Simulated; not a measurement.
This Nd2Y2Cl structure is the end of a relaxation. The cell was found from a structure generator's guess, not taken from experiment.

All numbers below come from DFT PBE, scalar-relativistic, plane waves, PAW, and for the lanthanide a 4f-in-core norm-conserving potential. Cutoff 660 eV, Γ-centred mesh, Gaussian smearing, no spin polarisation.

```xyz
5
Lattice="1.8336 1.0586 13.2817 -1.8336 1.0586 13.2817 0.0000 -2.1173 13.2817" Properties=species:S:1:pos:R:3 pbc="T T T"
Nd    0.0000    0.0000   15.5592
Nd    0.0000    0.0000   24.2859
Y     0.0000    0.0000    8.1245
Y     0.0000    0.0000   31.7206
Cl    0.0000    0.0000    0.0000
```

The zero of energy is the elements' standard structures at the same level (Cl₂ as a molecule); no fitted shifts are applied.

(1) What space group does it have?

(2) What is its formation energy per atom?

(3) Is it a metal?

(4) From what recipe could a structure generator have reached it?

Answers

(1) R-3m (No. 166). Conventional cell: a = 3.667 Å, c = 39.845 Å. Around Nd lie 3 Cl at 3.11 Å, 3 Y at 3.57 Å and 6 Nd at 3.67 Å; Y is surrounded by 3 Nd at 3.57 Å and 9 Y at 3.65–3.67 Å; Cl has 6 Nd at 3.11 Å and 6 Cl at 3.67 Å.

(2) −0.54 eV/atom. It lies below the elements, which doesn't yet make it stable against other compounds or structures.

(3) Yes, bands cross the Fermi level on the 12×12×12 mesh.

(4) One such recipe: species swapped into a database cell of CaIn2N2 (C2/m, No. 12). Other recipes can lead to the same cell.

The last run used a 12×12×12 mesh for its 5-atom cell and Gaussian smearing of 0.10 eV. Symmetry constrained the relaxation, so the result can be a saddle point.

The lanthanide is trivalent by construction, without f bands, f moments or other valences. The reference runs of the other elements, and any phases without the lanthanide, used 420 eV, which shifts energies against them by under 10 meV/atom. The lanthanide's reference is the lowest of its hcp, dhcp and fcc cells.

Wall-clock times with 5 atoms in the input, where recorded: PBE single point, 28 s; PBE cell relaxation, 8.8 min. They ran on one thread of Arm Neoverse V1. Launch command: `dft run input.yaml --threads 1 --pin off --max-ram 2816MiB --backend cpu --events-out ev --progress --plain --runs-dir out`. This isn't a like-for-like benchmark. The hosts were shared with other jobs. The program was a development build.
